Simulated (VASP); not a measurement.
# Settings for MoSi₂: self-consistent run

MoSi₂, P1 (no. 1), 3 atoms in the cell. PBE; PAW potentials Mo_sv, Si (PBE set). VASP 6.6.1. The atoms are moved at random off their ideal places.

Wanted: energy within 1 meV/atom; forces within 0.005 eV/Å; pressure within 0.1 GPa.

POSCAR:
```
Si2Mo
1.0
   -1.6000000000      1.6000000000      3.9305000000
    1.6000000000     -1.6000000000      3.9305000000
    1.6000000000      1.6000000000     -3.9305000000
Mo Si
1 2
Direct
    0.0036100000      0.0042830000      0.0070120000
    0.6748360000      0.6614390000      0.0044170000
    0.3296350000      0.3304480000     -0.0047860000
```

## FFT grids and symmetry tolerance typed by hand

| FFT grids and symmetry tolerance typed by hand | Energy less reference (meV/atom) | Forces, largest deviation (eV/Å) | Pressure (GPa) | SCF iterations |
|---|---|---|---|---|
| default | 0.0 | 0.0000 | 2.15 | 14 |
| NGX, NGY, NGZ = 40, 40, 40 | 0.0 | 0.0001 | 2.15 | 14 |
| NGX, NGY, NGZ = 24, 24, 24 | 0.0 | 0.0001 | 2.15 | 14 |
| NGX, NGY, NGZ = 20, 20, 20 | 0.0 | 0.0001 | 2.15 | 14 |
| NGX, NGY, NGZ = 18, 18, 18 | 0.5 | 0.0002 | 2.08 | 14 |
| NGXF, NGYF, NGZF = 46, 46, 46 | 0.0 | 0.0001 | 2.15 | 14 |
| NGXF, NGYF, NGZF = 90, 90, 90 | 0.0 | 0.0000 | 2.15 | 14 |
| SYMPREC = 0.001 | 0.0 | 0.0000 | 2.15 | 14 |
| SYMPREC = 1e-08 | 0.0 | 0.0000 | 2.15 | 14 |
| EWALD_CUTOFF = 2.0 | -5202.5 | 5.6700 | -75.16 | 14 |
| EWALD_CUTOFF = 8.0 | 0.0 | 0.0000 | 2.15 | 14 |

Chosen: default.

## The input

INCAR:
```
SYSTEM = Si2Mo
PREC = Accurate
ENCUT = 400
EDIFF = 1E-7
ISMEAR = 0
SIGMA = 0.02
LREAL = .False.
LASPH = .True.
ALGO = Normal
NELM = 100
ISIF = 2
LWAVE = .False.
LCHARG = .False.
```

KPOINTS:
```
k-points
0
Gamma
  10 10 10
```

Commands:
```
cat potpaw_PBE.64/Mo_sv/POTCAR potpaw_PBE.64/Si/POTCAR > POTCAR
mpirun -np 1 vasp_std > vasp.out
```

The chosen input took VASP 6.6.1 158 s on 1 core (AMD EPYC 9R45 (Zen 5)), a shared host.

## An input that fails: an FFT grid typed too coarse

It runs to its end, but against the unchanged starting input it is off by 144.4 meV/atom in the energy, 0.0464 eV/Å in the forces, 2.94 GPa in the pressure.

Changes against the starting input:
```
+ NGX = 12
+ NGY = 12
+ NGZ = 12
```
